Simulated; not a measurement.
# Two states of VO$_{2}$

```yaml
crystal:
  lattice:
    - [4.59436, 0.00000, 0.00000]
    - [0.00000, 4.59436, 0.00000]
    - [0.00000, 0.00000, 3.02011]
  atoms:
    - { symbol: V, position: [0.00000, 0.00000, 0.00000] }
    - { symbol: V, position: [0.50000, 0.50000, 0.50000] }
    - { symbol: O, position: [0.30400, 0.30400, 0.00000] }
    - { symbol: O, position: [0.69600, 0.69600, 0.00000] }
    - { symbol: O, position: [0.80400, 0.19600, 0.50000] }
    - { symbol: O, position: [0.19600, 0.80400, 0.50000] }
```

Single point with r2SCAN, with U_eff = 5.92 eV on V d (all-electron-ortho-atomic projectors). Cutoff 500 eV, PAW datasets, 5×5×8 Γ-centred k mesh, fermi-dirac filling (width 0.1 eV).

State A: V1 up, V2 down (collinear spin). State B: V1 up, V2 up (collinear spin).

**Question.** Which state is lower, and how do they differ?

**Answer.** State B is lower by 8.6 meV an atom at zero smearing.

```
state  free energy (meV/atom)  largest moment in a small sphere (μB)  net moment (μB/cell)  gap on mesh (eV)  pressure (GPa)  largest force (eV/Å)
    A                     8.6                                   0.91                  0.00              1.91           -12.7                  0.31
    B                     0.0                                   0.97                  2.00              1.31           -12.4                  0.29
```

Origin: a known structure type with other elements, at an estimated volume, so it need not be a known compound. Caveats: atoms or cell far from equilibrium; an odd or shifted mesh can miss the band edges, so this level's true gap may be smaller.

Timing: of two timed runs behind this (inputs of 6 atoms), the shorter needed 49 s of wall time and the longer 52 s, on one thread of Intel Xeon 6975P-C (Granite Rapids). Launch command: `dft run input.yaml --threads 1 --pin off --max-ram 2560MiB --backend cpu --events-out ev --progress --plain --runs-dir out`. The hosts were shared, so the times are rough. The program was a development build.
